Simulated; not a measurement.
**Photoemission of Si(111) with F**

Aim: core-level components, unfolded bands and work function of Si(111) with F.

Program: an electronic-structure code. Level of theory: DFT, PBE, plane-wave PAW, default files, scalar-relativistic. Results are calculated unless marked as measured.

## Step 1: The starting structure

The cell holds 32 atoms: 4 F, 24 Si and 4 H. Its edges and angles: a = 7.679 Å, b = 7.679 Å, c = 24.144 Å, α = 90.0°, β = 90.0°, γ = 60.0°. It derives from Si. How the cell was made: terminated face; group: F; share of top atoms: 1; rest: H; oxygen in back bonds: 0; lower face: H. Regions: ad, 4 atoms (4 F); L1, 4 atoms (4 Si); L2, 4 atoms (4 Si); L3, 4 atoms (4 Si); mid, 4 atoms (4 Si); rest, 12 atoms (8 Si and 4 H). Vacuum lies along c.

## Step 2: Relaxation

Levels and vacuum steps follow bond lengths, so the atoms are relaxed first. 12 atoms are held to stand for the bulk. A dipole correction cancels the field between unlike faces.

Input file input.yaml:

```yaml
crystal:
  lattice:
    - [7.6791796437, 0.0, 0.0]
    - [3.8395898218, 6.6503646517, 0.0]
    - [0.0, 0.0, 24.1437769138]
  atoms:
    - { symbol: F, position: [0.0, 0.0, 0.710070217] }
    - { symbol: F, position: [0.5, 0.0, 0.710070217] }
    - { symbol: F, position: [0.0, 0.5, 0.710070217] }
    - { symbol: F, position: [0.5, 0.5, 0.710070217] }
    - { symbol: Si, position: [0.0, 0.0, 0.642557996] }
    - { symbol: Si, position: [0.5, 0.0, 0.642557996] }
    - { symbol: Si, position: [0.0, 0.5, 0.642557996] }
    - { symbol: Si, position: [0.5, 0.5, 0.642557996] }
    - { symbol: Si, position: [0.833333333, 0.333333333, 0.610096091] }
    - { symbol: Si, position: [0.333333333, 0.333333333, 0.610096091] }
    - { symbol: Si, position: [0.833333333, 0.833333333, 0.610096091] }
    - { symbol: Si, position: [0.333333333, 0.833333333, 0.610096091] }
    - { symbol: Si, position: [0.833333333, 0.333333333, 0.512710377] }
    - { symbol: Si, position: [0.333333333, 0.333333333, 0.512710377] }
    - { symbol: Si, position: [0.833333333, 0.833333333, 0.512710377] }
    - { symbol: Si, position: [0.333333333, 0.833333333, 0.512710377] }
    - { symbol: Si, position: [0.166666667, 0.166666667, 0.480248472] }
    - { symbol: Si, position: [0.666666667, 0.166666667, 0.480248472] }
    - { symbol: Si, position: [0.166666667, 0.666666667, 0.480248472] }
    - { symbol: Si, position: [0.666666667, 0.666666667, 0.480248472] }
    - { symbol: Si, position: [0.166666667, 0.166666667, 0.382862757] }
    - { symbol: Si, position: [0.666666667, 0.166666667, 0.382862757] }
    - { symbol: Si, position: [0.166666667, 0.666666667, 0.382862757] }
    - { symbol: Si, position: [0.666666667, 0.666666667, 0.382862757] }
    - { symbol: Si, position: [0.0, 0.0, 0.350400852] }
    - { symbol: Si, position: [0.5, 0.0, 0.350400852] }
    - { symbol: Si, position: [0.0, 0.5, 0.350400852] }
    - { symbol: Si, position: [0.5, 0.5, 0.350400852] }
    - { symbol: H, position: [0.0, 0.0, 0.289929783] }
    - { symbol: H, position: [0.5, 0.0, 0.289929783] }
    - { symbol: H, position: [0.0, 0.5, 0.289929783] }
    - { symbol: H, position: [0.5, 0.5, 0.289929783] }
kpoints:
  mp_grid: { grid: [3, 3, 1] }
scf:
  occupations: { method: fermi_dirac, width: 0.02 }
  n_extra_bands: 23
hamiltonian:
  xc: pbe
  pseudopotentials: { kind: paw }
output:
  forces: true
  write_potential: true
  volumetric_format: []
efield:
  axis: 3
  dipole_correction: true
relax:
  f_tol: 0.03
  max_steps: 70
  constraints: [{ sites: [20, 21, 22, 23, 24, 25, 26, 27, 28, 29, 30, 31] }]
```

The run is started by

```bash
$ dft run input.yaml --threads 4 --pin off --max-ram 8192MiB --backend cpu --events-out ev --progress --plain --runs-dir out
```

Numbers of over 12 decimals in the logs are rounded to 6 here.

The program printed:

```text
scf.n_extra_bands = 23 over 64 filled bands (N_el = 128.0): the run solves 87 bands
Engine: dft, x86_64-unknown-linux-gnu
Pseudopotentials: kind: paw
Pseudopotential: F, paw, valence charge 7, recommended cutoff 420 eV (normal), F.paw
Pseudopotential: Si, paw, valence charge 4, recommended cutoff 420 eV (normal), Si.paw
Pseudopotential: H, paw, valence charge 1, recommended cutoff 420 eV (normal), H.paw
Functional definition: PBE
  parameter kappa = 0.804
  parameter beta = 0.066725
  exchange = pbe_x(kappa = kappa, mu = beta*pi^2/3)
  correlation = pbe_c(beta = beta)
Crystal: 32 atoms, lattice volume = 1233.007 Å³
Basis set: ecut = 420 eV, 24051 PW (Γ), exchange–correlation on 108×108×324 points (8 copies of the dense FFT grid, shifted against one another)
Bands: 87, of which v1, the nominal top of the filled ones, is band 64 counted from 1 (63 counted from 0)
Symmetry: 24 space group operations
Space group: P3m1 (ITA 156), of the structure as read, at distance tolerance 1.1e-4 Å
k-points: 3 of 9 (time reversal used)
Non-local potential: F, projectors of the file, l = 0: 2, l = 1: 2, l = 2: 1
Non-local potential: Si, projectors of the file, l = 0: 2, l = 1: 2, l = 2: 2
Non-local potential: H, projectors of the file, l = 0: 2, l = 1: 1
PAW form: soft (Blöchl's): semilocal exchange-correlation on the pseudo side does not see the compensation charge
PAW one-centre angular grid: F, 110 points (default); XC on 64 Gauss nodes
PAW one-centre angular grid: Si, 110 points (default); XC on 64 Gauss nodes
PAW one-centre angular grid: H, 110 points (default); XC on 64 Gauss nodes
Initial density: superposition of atomic densities (neutral atoms: chi_scale 0, normalization atom), corrected by the library's trained network
Initial wavefunctions: pseudopotential atomic-orbital guess
Functional: x = pbe(κ = 0.804, μ = 0.219515), c = pbe(β = 0.066725)
SCF iter   1: F=—  HF=-18558.629351 eV  |F-HF|=—  |Δ(HF+E_count)|=         —  Δρ=2.01e-3  dr2=4.63e-1  ethr=1.77e-3  p=-0.588 e·Å  D=-8.63e-2 V/Å  ΔV_dip=2.08 eV  dr2_dipole=4.15e-2  V_vac-E_F(+/−)=5.67/3.59 eV  ⟨swp⟩=9.3  Hψ=1477  notcnv=0  defer=8
efield: sawtooth ramp at fractional position 0.9500 (placed from the atoms, in the widest stretch of the axis that holds none; the zero of the levels goes with the place), width 0.1000; the density the first Hamiltonian is built on has a dipole p = -0.588 e·Å; the dipole correction subtracts the counter field D = -8.63e-2 V/Å, which shifts the + side's vacuum level by +2.08 eV against the − side's; the planar-averaged density in the ramp window peaks in size at 1.2e-5 e/Å³
preconditioner: auto → Resta (q_TF=auto, 1.870 Å⁻¹)  ε∞=3.1  [insulator: Δε(μ)=0.946 eV  Ē_g=8.009 eV  σ=0.020 eV  W_gap=1.00  n_scr=134 (ndim 8)  ℏωp=11.6 eV  f_vac=0.509  D(μ)=0.00/eV (n_scr^D=0)  ε∞_Penn≈3.1  vacuum switching on, ρ_ref=4.7e-3 e/Å³]
SCF iter   2: F=—  HF=-18558.568236 eV  |F-HF|=—  |Δ(HF+E_count)|=   6.11e-2  Δρ=9.55e-4  dr2=4.31e-2  ethr=3.62e-4  p=-0.493 e·Å  D=-7.23e-2 V/Å  ΔV_dip=1.75 eV  dr2_dipole=2.29e-2  V_vac-E_F(+/−)=5.87/4.12 eV  ⟨swp⟩=3.0  Hψ=384  notcnv=0  defer=40
SCF iter   3: F=—  HF=-18558.564543 eV  |F-HF|=—  |Δ(HF+E_count)|=   3.69e-3  Δρ=5.55e-4  dr2=9.52e-3  ethr=3.37e-5  p=-0.576 e·Å  D=-8.46e-2 V/Å  ΔV_dip=2.04 eV  dr2_dipole=6.17e-4  V_vac-E_F(+/−)=6.02/3.97 eV  ⟨swp⟩=3.3  Hψ=342  notcnv=0  defer=40
SCF iter   4: F=—  HF=-18558.567749 eV  |F-HF|=—  |Δ(HF+E_count)|=   3.21e-3  Δρ=2.56e-4  dr2=2.45e-3  ethr=7.44e-6  p=-0.578 e·Å  D=-8.49e-2 V/Å  ΔV_dip=2.05 eV  dr2_dipole=2.76e-4  V_vac-E_F(+/−)=6.07/4.03 eV  ⟨swp⟩=2.0  Hψ=441  notcnv=0  defer=40
SCF iter   5: F=—  HF=-18558.568473 eV  |F-HF|=—  |Δ(HF+E_count)|=   7.24e-4  Δρ=1.25e-4  dr2=2.53e-4  ethr=1.91e-6  p=-0.599 e·Å  D=-8.79e-2 V/Å  ΔV_dip=2.12 eV  dr2_dipole=4.05e-6  V_vac-E_F(+/−)=6.17/4.04 eV  ⟨swp⟩=2.0  Hψ=398  notcnv=0  defer=40
SCF iter   6: F=—  HF=-18558.568448 eV  |F-HF|=—  |Δ(HF+E_count)|=   2.47e-5  Δρ=6.06e-5  dr2=3.64e-5  ethr=1.98e-7  p=-0.602 e·Å  D=-8.83e-2 V/Å  ΔV_dip=2.13 eV  dr2_dipole=1.74e-6  V_vac-E_F(+/−)=6.18/4.05 eV  ⟨swp⟩=2.0  Hψ=446  notcnv=0  defer=40
SCF iter   7: F=-18558.568469 eV  HF=-18558.568467 eV  |F-HF|=1.67e-6  |Δ(HF+E_count)|=   1.89e-5  Δρ=1.35e-5  dr2=3.52e-6  ethr=1.76e-8  p=-0.602 e·Å  D=-8.84e-2 V/Å  ΔV_dip=2.13 eV  dr2_dipole=3.75e-7  V_vac-E_F(+/−)=6.19/4.05 eV  ⟨swp⟩=12.0  Hψ=2555  notcnv=0
SCF 1 converged in 7 iterations: F = -18558.568469 eV  dr2 = 3.52e-6
  greatest PAW one-centre occupation: 0.933 electrons in one spin orbital (limit 2), on the F atom at site 3 (counted from 0), in its partial waves of l = 0
relax step   1: F+E_penalty+E_count = -18558.56846874 eV  Δ(F+E_penalty+E_count) = +0.000e0 eV  max|allowed force component| = 3.166e-1 eV/Å  Δτ_max = 0.0000 Å  (7 SCF iters, dr2 threshold 2.25e-5 eV, accepted)
Initial density: handed on by an earlier stage of this run
Initial wavefunctions: those handed on with the density
iter 1 solved again at ethr=1.29e-5 eV; its pass at ethr=3.10e-3 eV (dr2=1.65e-2 eV) is discarded
SCF iter   1: F=—  HF=-18558.587402 eV  |F-HF|=—  |Δ(HF+E_count)|=         —  Δρ=1.55e-3  dr2=1.95e-2  ethr=1.29e-5  p=-0.602 e·Å  D=-8.84e-2 V/Å  ΔV_dip=2.13 eV  dr2_dipole=4.06e-5  V_vac-E_F(+/−)=6.18/4.05 eV  ⟨swp⟩=2.0  Hψ=832  notcnv=0  defer=40
efield: sawtooth ramp at fractional position 0.9500 (handed on by an earlier solve), width 0.1000; the density the first Hamiltonian is built on has a dipole p = -0.602 e·Å; the dipole correction subtracts the counter field D = -8.84e-2 V/Å, which shifts the + side's vacuum level by +2.13 eV against the − side's; the planar-averaged density in the ramp window peaks in size at 3.6e-6 e/Å³
preconditioner: auto → Resta (q_TF=auto, 1.870 Å⁻¹)  ε∞=3.1  [insulator: Δε(μ)=0.991 eV  Ē_g=7.995 eV  σ=0.020 eV  W_gap=1.00  n_scr=134 (ndim 8)  ℏωp=11.6 eV  f_vac=0.507  D(μ)=0.00/eV (n_scr^D=0)  ε∞_Penn≈3.1  vacuum switching on, ρ_ref=4.6e-3 e/Å³]
SCF iter   2: F=—  HF=-18558.584855 eV  |F-HF|=—  |Δ(HF+E_count)|=   2.55e-3  Δρ=7.73e-4  dr2=4.97e-3  ethr=1.29e-5  p=-0.606 e·Å  D=-8.89e-2 V/Å  ΔV_dip=2.15 eV  dr2_dipole=2.65e-4  V_vac-E_F(+/−)=6.19/4.04 eV  ⟨swp⟩=2.7  Hψ=377  notcnv=0  defer=40
SCF iter   3: F=—  HF=-18558.586376 eV  |F-HF|=—  |Δ(HF+E_count)|=   1.52e-3  Δρ=3.10e-4  dr2=3.13e-3  ethr=3.88e-6  p=-0.582 e·Å  D=-8.55e-2 V/Å  ΔV_dip=2.06 eV  dr2_dipole=1.06e-3  V_vac-E_F(+/−)=6.13/4.06 eV  ⟨swp⟩=2.7  Hψ=360  notcnv=0  defer=40
[...]
SCF iter   2: F=—  HF=-18558.586952 eV  |F-HF|=—  |Δ(HF+E_count)|=   2.64e-5  Δρ=4.47e-5  dr2=3.08e-5  ethr=9.00e-8  p=-0.583 e·Å  D=-8.56e-2 V/Å  ΔV_dip=2.07 eV  dr2_dipole=4.83e-7  V_vac-E_F(+/−)=6.11/4.05 eV  ⟨swp⟩=2.0  Hψ=360  notcnv=0  defer=40
SCF iter   3: F=—  HF=-18558.588569 eV  |F-HF|=—  |Δ(HF+E_count)|=   1.62e-3  Δρ=1.09e-5  dr2=1.13e-5  ethr=2.40e-8  p=-0.583 e·Å  D=-8.55e-2 V/Å  ΔV_dip=2.06 eV  dr2_dipole=6.98e-6  V_vac-E_F(+/−)=6.11/4.04 eV  ⟨swp⟩=2.0  Hψ=413  notcnv=0  defer=40
SCF iter   4: F=—  HF=-18558.588567 eV  |F-HF|=—  |Δ(HF+E_count)|=   1.85e-6  Δρ=6.11e-6  dr2=1.12e-6  ethr=8.79e-9  p=-0.581 e·Å  D=-8.53e-2 V/Å  ΔV_dip=2.06 eV  dr2_dipole=8.94e-8  V_vac-E_F(+/−)=6.11/4.05 eV  ⟨swp⟩=2.0  Hψ=271  notcnv=0  defer=40
SCF iter   5: F=-18558.588567 eV  HF=-18558.588567 eV  |F-HF|=4.43e-8  |Δ(HF+E_count)|=   8.33e-8  Δρ=2.88e-6  dr2=9.24e-8  ethr=7.81e-11  p=-0.581 e·Å  D=-8.53e-2 V/Å  ΔV_dip=2.06 eV  dr2_dipole=7.88e-10  V_vac-E_F(+/−)=6.11/4.05 eV  ⟨swp⟩=8.7  Hψ=2029  notcnv=0
SCF 4 converged in 5 iterations: F = -18558.588567 eV  dr2 = 9.24e-8
relax step   4: F+E_penalty+E_count = -18558.58856688 eV  Δ(F+E_penalty+E_count) = -3.145e-4 eV  max|allowed force component| = 3.741e-4 eV/Å  Δτ_max = 0.0012 Å  (5 SCF iters, accepted)
NSCF: frozen V_eff on 3 k-points
the band table was solved once a step of the walk had ended and its energy, with any forces and stress, was formed, with the checks that follow a solve (1620 applications of the Hamiltonian). They found nothing against the state; the energy, forces and stress were not computed again (output.eigenvalues in the input reference)
WARN: The output density's exchange-correlation potential varies sharply where the density is thin. Do not read a vacuum level from v_tot or v_xc, or from such a field of the output density. On a cell that repeats whose density bears no net charge and no dipole along the vacuum's axis use v_es (v_loc + v_h of the components); under efield.dipole_correction with no amplitude use v_es + v_field, which holds any externa [...]
SCF converged after 5 iterations
Free energy (F): -18558.588567 eV
Harris-Foulkes:  -18558.588567 eV  (|F-HF|=4.43e-8)
Internal energy: -18558.588567 eV  (E = F + TS)
E sigma→0 (E₀):  -18558.588567 eV
Fermi energy:    -0.129464 eV
Dipole field:    D = -0.085279 V/Å  (p = -0.581092 e·Å, saw-weighted, corrected)
Work function:   Φ+ = 6.1053 eV   Φ− = 4.0463 eV
Levels:          The Fermi level and band energies are counted from a zero that moves with the ramp; work functions are not
--- Per-component energies (eV) ---
  E_band       = -892.044283
  E_kinetic    = 1854.001838
  E_local      = -36487.966055  (includes V_loc(G=0)·N_el)
  E_nonlocal   = 921.237785
  E_hartree    = 17356.278133
  E_xc         = -1677.881913
  E_vxc        = -1574.629363  (∫ρ·V_xc dr)
  E_paw        = -13111.887968  (= ΣΔE_a)
  E_vpaw       = -327.144586  (= ΣTr[D̂ρ^β])
  E_aug_tail   = 0.003384  (compensation charges beyond the density's cutoff)
  E_efield     = 0.024777  (sawtooth field / dipole correction)
  E_vefield    = 9.891887  (∫n·V_field dr)
  E_ewald      = 12587.601451
  E_smearing   = -0.000000  (= −TS)
  E_closure    = 0.000000  (closes the sum)
  Σ components = -18558.588567   (vs F -18558.588567, Δ=0.00e0)
--- Forces (eV/Å), atoms counted from 1 ---
  atom   1  F     -0.00000000    -0.00000000    -0.00037415
  atom   2  F     -0.00000000    -0.00000000    -0.00037415
  atom   3  F     -0.00000000    -0.00000000    -0.00037415
  atom   4  F     -0.00000000    -0.00000000    -0.00037415
  atom   5  Si    -0.00000000    -0.00000000     0.00017774
  atom   6  Si    -0.00000000    -0.00000000     0.00017774
  atom   7  Si    -0.00000000    -0.00000000     0.00017774
  atom   8  Si    -0.00000000    -0.00000000     0.00017774
  atom   9  Si     0.00000000     0.00000000     0.00004225
  atom  10  Si     0.00000000    -0.00000000     0.00004225
  atom  11  Si     0.00000000     0.00000000     0.00004225
  atom  12  Si     0.00000000    -0.00000000     0.00004225
  atom  13  Si    -0.00000000     0.00000000    -0.00000710
  atom  14  Si    -0.00000000    -0.00000000    -0.00000710
  atom  15  Si    -0.00000000     0.00000000    -0.00000710
  atom  16  Si    -0.00000000    -0.00000000    -0.00000710
  atom  17  Si     0.00000000     0.00000000     0.00004859
  atom  18  Si     0.00000000     0.00000000     0.00004859
  atom  19  Si     0.00000000     0.00000000     0.00004859
  atom  20  Si     0.00000000     0.00000000     0.00004859
  atom  21  Si    -0.00000000     0.00000000    -0.07742338
  atom  22  Si    -0.00000000    -0.00000000    -0.07742338
  atom  23  Si    -0.00000000     0.00000000    -0.07742338
  atom  24  Si    -0.00000000     0.00000000    -0.07742338
  atom  25  Si     0.00000000     0.00000000     0.85146346
  atom  26  Si     0.00000000     0.00000000     0.85146346
  atom  27  Si     0.00000000     0.00000000     0.85146346
  atom  28  Si     0.00000000     0.00000000     0.85146346
  atom  29  H     -0.00000000     0.00000000    -0.77394441
  atom  30  H     -0.00000000     0.00000000    -0.77394441
  atom  31  H     -0.00000000     0.00000000    -0.77394441
  atom  32  H     -0.00000000     0.00000000    -0.77394441
  max |Σ_I F_I| component: 6.80e-5 eV/Å
--- Band table (eV) ---
  k-point 0: bands = [... 60 lower, -1.0839, -1.0839, -0.6213, -0.6213, 0.3705, 0.3705, 0.3705, 0.9600, ... 19 higher]
  k-point 1: bands = [... 60 lower, -2.0654, -1.6229, -1.5638, -1.0122, 0.5025, 1.1262, 1.2502, 1.2534, ... 19 higher]
  k-point 2: bands = [... 60 lower, -2.3996, -1.9768, -1.9768, -1.9768, 1.3792, 1.6395, 1.6395, 1.6395, ... 19 higher]
--- Relaxed structure (4 steps of the walk, 4 accepted, 0 SCFs on fresh bases) ---
  F+E_penalty+E_count = -18558.58856688 eV   max|allowed force component| = 3.741e-4 eV/Å
  atoms:
    - { symbol: F, position: [1.2153328566180003e-19, 0, 0.710592] }
    - { symbol: F, position: [0.500000, 0.0, 0.710592] }
    - { symbol: F, position: [-2.7755575615628914e-17, 0.500000, 0.710592] }
    - { symbol: F, position: [0.500000, 0.500000, 0.710592] }
    - { symbol: Si, position: [2.1498829466039788e-19, 0, 0.643482] }
    - { symbol: Si, position: [0.500000, 0.0, 0.643482] }
    - { symbol: Si, position: [-2.7755575615628914e-17, 0.500000, 0.643482] }
    - { symbol: Si, position: [0.500000, 0.500000, 0.643482] }
    - { symbol: Si, position: [0.833333, 0.333333, 0.611705] }
    - { symbol: Si, position: [0.333333, 0.333333, 0.611705] }
    - { symbol: Si, position: [0.833333, 0.833333, 0.611705] }
    - { symbol: Si, position: [0.333333, 0.833333, 0.611705] }
    - { symbol: Si, position: [0.833333, 0.333333, 0.513677] }
    - { symbol: Si, position: [0.333333, 0.333333, 0.513677] }
    - { symbol: Si, position: [0.833333, 0.833333, 0.513677] }
    - { symbol: Si, position: [0.333333, 0.833333, 0.513677] }
    - { symbol: Si, position: [0.166667, 0.166667, 0.480619] }
    - { symbol: Si, position: [0.666667, 0.166667, 0.480619] }
    - { symbol: Si, position: [0.166667, 0.666667, 0.480619] }
    - { symbol: Si, position: [0.666667, 0.666667, 0.480619] }
    - { symbol: Si, position: [0.166667, 0.166667, 0.382862757] }
    - { symbol: Si, position: [0.666667, 0.166667, 0.382862757] }
    - { symbol: Si, position: [0.166667, 0.666667, 0.382862757] }
    - { symbol: Si, position: [0.666667, 0.666667, 0.382862757] }
    - { symbol: Si, position: [0.0, 0.0, 0.350400852] }
    - { symbol: Si, position: [0.500000, 0.0, 0.350400852] }
    - { symbol: Si, position: [-2.7755575615628914e-17, 0.500000, 0.350400852] }
    - { symbol: Si, position: [0.500000, 0.500000, 0.350400852] }
    - { symbol: H, position: [0.0, 0.0, 0.289929783] }
    - { symbol: H, position: [0.500000, 0.0, 0.289929783] }
    - { symbol: H, position: [-2.7755575615628914e-17, 0.500000, 0.289929783] }
    - { symbol: H, position: [0.500000, 0.500000, 0.289929783] }
```

The job ended after 24 s (4 threads of Intel Xeon at 2.80GHz (Skylake/Cascade Lake), shared host; peak memory 1.8 GiB).

The steps of the relaxation:

```tsv
step	energy less that of the first step (eV)	largest force component (eV/Å)
1	0.0000	0.3166
2	-0.0175	0.1897
3	-0.0198	0.0710
4	-0.0201	0.0004
```

The run keeps the 24 symmetry operations that it works with, so distortions that break them were not tested.

The atoms that moved most (Å):

```tsv
atom	dx	dy	dz	length
Si12	0.000	0.000	0.039	0.039
Si11	0.000	0.000	0.039	0.039
Si10	0.000	0.000	0.039	0.039
Si9	0.000	0.000	0.039	0.039
Si16	0.000	0.000	0.023	0.023
Si15	0.000	0.000	0.023	0.023
Si14	0.000	0.000	0.023	0.023
Si13	0.000	0.000	0.023	0.023
```

This step gave:

```yaml
free_energy: -18558.5886 eV
fermi_energy: -0.1295 eV
symmetry_operations: 24
gap_on_the_k_mesh: 0.9918 eV
ionisation_potential_upper_face: 6.597 eV
upper_vacuum_level_less_the_lowest_empty_level_kohn_sham_affinity: 5.606 eV
ionisation_potential_lower_face: 4.538 eV
```

The relaxation ends 0.6 meV an atom lower, with a largest force component of 3.7e-4 eV/Å on the free atoms.

[end of part 1 of 4]

[Logs are printed without paths, hosts, clocks, repeated set-up lines and the standing remarks that a program may print on its own settings, such as how far it seeks lower states.]

[Hosts, paths, dates, database ids (printed as entryN), source tags and the programs' standing remarks are cut or masked in the printed files.]

[Maps of the electrostatic potential energy from the program leave out the sawtooth potential of an applied field or a dipole correction, so their vacuum need not be flat; work functions include it.]
